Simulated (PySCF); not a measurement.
The system is F2BH, in a box.

```
F B H
1.0
    12.00000    0.00000    0.00000
     0.00000   11.00000    0.00000
     0.00000    0.00000   11.00000
F B H
2 1 1
Direct
  0.59283 0.56220 0.45308
  0.40427 0.57258 0.45114
  0.50190 0.51879 0.48776
  0.49265 0.43515 0.55976
```

The cell isn't the ideal one: atoms moved at random, drawn with an rms of 0.05 Å.

Base run:

| Item | Value |
| --- | --- |
| Program | PySCF 2.14.0 |
| Functional | HLE16 |
| Potentials or basis | cc-pvdz (all-electron) |
| k mesh | 1 × 1 × 1 |
| Occupations | fixed |
| Spin | no spin polarisation |

Its results: gap between the frontier levels 8.56 eV.

Q: The run is repeated on the same cell with these changes: functional from HLE16 to PBE. What comes out?

A: Gap between the frontier levels 7.58 eV.

Caveats: this is a molecule in a periodic box at the Γ point, so its band gap is the HOMO-LUMO gap; the basis of atomic orbitals isn't converged, which shifts pressures, moduli and gaps.

Of two timed runs behind this (inputs of 4 atoms), the shorter took 12 s of wall time and the longer 19 s, on 2 threads of Intel Xeon at 2.5 GHz (Skylake/Cascade Lake). The hosts were shared with other jobs, which can slow a run.
